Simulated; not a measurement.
Level of theory: DFT PBE, scalar-relativistic, plane waves, PAW. All cells share a 420 eV cutoff and Γ-centred k meshes spaced at most about 0.3 Å⁻¹ (about 0.25 or finer for metals, 2π included). No spin polarisation.

These are static total energies at zero pressure.

Two relaxed structures of Li2ScS2:

A.

```cif
data_structure
_symmetry_space_group_name_H-M 'P-3m1'
_symmetry_Int_Tables_number 164
_cell_length_a 3.6008
_cell_length_b 3.6008
_cell_length_c 9.2629
_cell_angle_alpha 90.000
_cell_angle_beta 90.000
_cell_angle_gamma 120.000
_cell_volume 104.01
loop_
_atom_site_label
_atom_site_type_symbol
_atom_site_symmetry_multiplicity
_atom_site_Wyckoff_symbol
_atom_site_fract_x
_atom_site_fract_y
_atom_site_fract_z
_atom_site_occupancy
Li1 Li 2 c 0.00000 0.00000 0.31575 1
Sc1 Sc 1 a 0.00000 0.00000 0.00000 1
S1 S 2 d 0.33333 0.66667 0.16978 1
```

B.

```cif
data_structure
_symmetry_space_group_name_H-M 'R-3m:H'
_symmetry_Int_Tables_number 166
_cell_length_a 3.6803
_cell_length_b 3.6803
_cell_length_c 20.8980
_cell_angle_alpha 90.000
_cell_angle_beta 90.000
_cell_angle_gamma 120.000
_cell_volume 245.13
loop_
_atom_site_label
_atom_site_type_symbol
_atom_site_symmetry_multiplicity
_atom_site_Wyckoff_symbol
_atom_site_fract_x
_atom_site_fract_y
_atom_site_fract_z
_atom_site_occupancy
Li1 Li 6 c 0.33333 0.66667 0.03578 1
Sc1 Sc 3 b 0.33333 0.66667 0.16667 1
S1 S 6 c 0.00000 0.00000 0.24502 1
```

Question: Which form is favoured at zero pressure, and by what margin per atom?

Answer: They are level within the accuracy (3 meV/atom apart, with B the lower in these runs). A has space group P-3m1 (No. 164), 20.8 Å³/atom and no gap on its mesh; B has space group R-3m (No. 166), 16.3 Å³/atom and no gap. Counting S atoms around Li and Sc (those within 1.25 times the shortest such distance or 1.15 times the sum of covalent radii), A has Li 3, Sc 6 and B has Li 4, Sc 6. Both come from invented guesses. The lowest form computed isn't among them: it has space group P-3m1 (No. 164), 16.2 Å³/atom and lies 98 meV/atom below the best shown.

For metals, differences of a few meV/atom aren't resolved. Weakly bound directions are ill-defined at this level, which has no dispersion term (P-3m1), and this can change margins and order among such cells. In P-3m1, R-3m an odd number of electrons in the primitive cell allows no gap without spin; a larger cell or a magnetic state could open one. A magnetic state wasn't ruled out in cells without spin, among them P-3m1, R-3m. Cells relaxed within their symmetry can be saddle points. Some types were kept out of the candidates beforehand, so the set may lack a known form.
